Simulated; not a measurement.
Trial structures of As4Se: starts and ends

Level of theory: DFT PBE, scalar-relativistic, plane waves, PAW. All cells share a 420 eV cutoff and Γ-centred k meshes spaced about 0.3 Å⁻¹ or finer (0.25 for metals, 2π included). No spin polarisation in the final relaxations.

Each guess was relaxed in cell and atoms at zero pressure, within the symmetry of its start. Temperature and zero-point effects are left out. Coordination counts As atoms around Se (those within 1.25 times the shortest such distance or 1.15 times the sum of covalent radii; a plus sign parts nearer from farther groups; the shortest distance is added where it is long for a bond).

```csv
guess,made from,start group,V start (Å³/atom),end group,V end (Å³/atom),coordination at the end,gap on mesh (eV),E over the lowest end (meV/atom)
1,Co4H type,P-3m1,22.2,?,?,?,?,?
2,a cell proposed by chemical analogy,R-3m,23.6,R-3m,21.0,Se 6 from 2.8 Å,0,17
3,AlAu4 type,C2/m,23.3,C2/m,22.1,Se 2+4,0,0
4,a cell proposed by chemical analogy,R-3m,23.6,R-3m,21.8,Se 3+3,0,9
```

Guess 1 as it starts:

Space group P-3m1 (No. 164). a = 3.414 Å, b = 3.414 Å, c = 10.977 Å, α = 90.00°, β = 90.00°, γ = 120.00°
```json
{"atom": "As", "site": "2d", "symmetry": "3m.", "x": "0.3333", "y": "0.6667", "z": "0.8659"}
{"atom": "As", "site": "2d", "symmetry": "3m.", "x": "0.3333", "y": "0.6667", "z": "0.3768"}
{"atom": "Se", "site": "1a", "symmetry": "-3m.", "x": "0.0000", "y": "0.0000", "z": "0.0000"}
```

Problem. Fill in the missing row: what does this guess relax into, and where does it rank?

Solution. It ends in space group P-3m1 (No. 164), with a = 3.754 Å, c = 8.923 Å, 21.8 Å³/atom and no gap. It lies 51 meV/atom over the lowest end, above guess 2 and so the highest of the set. Counting As atoms around Se, this end has Se 6 from 2.9 Å and the lowest (guess 3) has Se 2+4. This end and the lowest (guess 3) both hold As–As nets.

```
As Se
1.0
     3.75443    0.00000    0.00000
    -1.87721    3.25143    0.00000
     0.00000    0.00000    8.92290
As Se
4 1
Cartesian
  0.0000 2.1676 7.0620
  0.0000 2.1676 3.2773
  1.8772 1.0838 1.8609
  1.8772 1.0838 5.6456
  0.0000 0.0000 0.0000
```

Formation energies are uncorrected and refer to the elements' standard structures at the same level.

Problem. Is the lowest end bound against the elements?

Solution. No: its formation energy is +0.07 eV/atom. It can't be a ground state, since the elements alone are lower.

For metals, differences of a few meV/atom aren't resolved. No dispersion correction is applied, so the spacing and binding between layers, chains or molecules are poorly described (R-3m at 21.8 Å³/atom, P-3m1), and this can change margins and order among such cells. The reference forms of As and Se are held partly by dispersion forces, which this level lacks. Cells relaxed within their symmetry can be saddle points. A lower structure may well exist outside this small set. Some candidate types were left out of the draw beforehand, so a known form may be missing.

Time and hardware: 8 of the runs behind this (PBE cell relaxation; inputs of 5 to 10 atoms) took 22 s to 7 min of wall time each (median 75 s), on 1 to 4 threads of Intel Xeon 6975P-C (Granite Rapids). Launch command of the longest: `dft run input.yaml --threads 4 --pin off --max-ram 10240MiB --backend cpu --events-out ev --progress --plain --runs-dir out`. The hosts were shared, and the program was a development build.
